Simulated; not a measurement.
Structure search for RbAl2

The calculation used DFT PBE, scalar-relativistic, plane waves, PAW. Settings: cutoff 420 eV, Γ-centred meshes spaced at most about 0.3 Å⁻¹, and about 0.25 Å⁻¹ or finer for metals (2π included), Gaussian smearing. No spin polarisation.

Energies over the elements count from the elements' standard structures at the same level, with no fitted energy shifts.

Temperature and zero-point effects are left out. Only the structures computed here compete, so a lower one can exist. The k mesh leaves some 4 meV/atom of noise in the energy of each metallic cell.

Invented guesses were relaxed alike, and ends that match in structure were merged. ΔE counts from the first row. Coordination counts all near atoms (those within 1.25 times the shortest distance at each site; a plus sign parts nearer from farther groups; a slash parts the counts of unlike sites). The ends were matched against large subsets of the Crystallography Open Database and the Materials Project, so a missing match doesn't prove that a structure is unreported.

```json
{"#": "1", "reached from": "CeCd2 type (P6/mmm)", "type and space group": "AlB2, P6/mmm (No. 191)", "atoms": "3", "Å³/atom": "35.4", "coordination": "Rb 12+6, Al 3", "ΔE (meV/atom)": "0", "gap on mesh (eV)": "0.00", "in databases": "no match"}
{"#": "2", "reached from": "ordered superstructure of omega", "type and space group": "P-6m2 (No. 187)", "atoms": "3", "Å³/atom": "28.9", "coordination": "Rb 2+9, Al 2+9/2+12", "ΔE (meV/atom)": "384", "gap on mesh (eV)": "0.00", "in databases": "no match"}
{"#": "3", "reached from": "random cell", "type and space group": "P4/mmm (No. 123)", "atoms": "3", "Å³/atom": "45.2", "coordination": "Rb 8+2, Al 2", "ΔE (meV/atom)": "384", "gap on mesh (eV)": "0.00", "in databases": "no match"}
{"#": "4", "reached from": "Hg2Rh type (P4/mmm)", "type and space group": "P4/mmm (No. 123)", "atoms": "3", "Å³/atom": "45.9", "coordination": "Rb 2, Al 2", "ΔE (meV/atom)": "839", "gap on mesh (eV)": "0.00", "in databases": "no match"}
```

The lowest: Space group P6/mmm (No. 191), hexagonal, a = 4.538 Å, c = 5.955 Å. Rb is surrounded by 12 Al at 3.97 Å and 6 Rb at 4.54 Å; Al has 3 Al at 2.62 Å and 6 Rb at 3.97 Å. Its energy over the elements is +0.26 eV/atom. The separate elements lie lower, so it is unstable against them. An observed structure of this formula, if there is one, may be missing.

```cif
data_structure
_symmetry_space_group_name_H-M 'P 1'
_symmetry_Int_Tables_number 1
_cell_length_a 4.5384
_cell_length_b 4.5384
_cell_length_c 5.9553
_cell_angle_alpha 90.000
_cell_angle_beta 90.000
_cell_angle_gamma 120.000
_cell_volume 106.23
loop_
_atom_site_label
_atom_site_type_symbol
_atom_site_fract_x
_atom_site_fract_y
_atom_site_fract_z
_atom_site_occupancy
Rb1 Rb 0.00000 0.00000 0.00000 1
Al1 Al 0.33333 0.66667 0.50000 1
Al2 Al 0.66667 0.33333 0.50000 1
```

The second: Space group P-6m2 (No. 187), hexagonal, a = 5.769 Å, c = 3.007 Å. Rb is surrounded by 2 Rb at 3.01 Å, 3 Al at 3.33 Å and 6 Al at 3.65 Å; Al on its first site has 2 Al at 3.01 Å, 6 Al at 3.65 Å and 6 Rb at 3.65 Å; around Al on its second site lie 2 Al at 3.01 Å, 3 Rb at 3.33 Å and 6 Al at 3.65 Å. Counting all near atoms, the first has Rb 12+6, Al 3 and the second has Rb 2+9, Al 2+9/2+12. Cells relaxed within their symmetry can be saddle points. Some types were kept out of the candidates beforehand, so the set may lack a known form.
